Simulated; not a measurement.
Stability checks on a candidate for ScH3

The cell was found from a structure generator's guess, not taken from experiment.

Method: DFT PBE, scalar-relativistic, plane waves, PAW. Settings of the last relaxation (8-atom cell): 420 eV, 6×6×8 k points, Gaussian smearing of 0.02 eV, no spin polarisation.

Space group P6_3/m (No. 176). a = 5.141 Å, b = 5.141 Å, c = 3.192 Å, α = 90.00°, β = 90.00°, γ = 120.00°
```csv
atom,site,symmetry,x,y,z
Sc,2d,-6..,0.3333,0.6667,0.7500
H,6h,m..,0.6825,0.0920,0.7500
```

Formation energies are uncorrected and refer to the elements' standard structures at the same level (H₂ as a molecule).

Task: These tests were run: energy against the elements; phonons on a 2×2×2 q mesh; elastic tensor. What do they show?

Result:

```
                       test                         result
energy against the elements                 −0.502 eV/atom
  phonons on a 2×2×2 q mesh  no imaginary mode on the mesh
             elastic tensor        least eigenvalue 20 GPa
```

It fails none of these tests. Other phases of the system weren't compared here, so this isn't yet thermodynamic stability.

With hydrogen, zero-point motion can shift formation energies by some tens of meV/atom. The run for the phonons used a 6×6×8 k mesh. The run for the elastic tensor used a 6×6×8 k mesh.

Wall-clock times, where recorded: PBE single point (8 atoms), 2.1 s; PBE cell relaxation (8 atoms), 12 s; PBE elastic-constant run (8 atoms), 2.7 min; PBE phonon run, 8.2 min. They ran on one thread of Arm Neoverse V2. The times give a sense of scale, and aren't a controlled comparison. The hosts were shared, and the program was a development build.
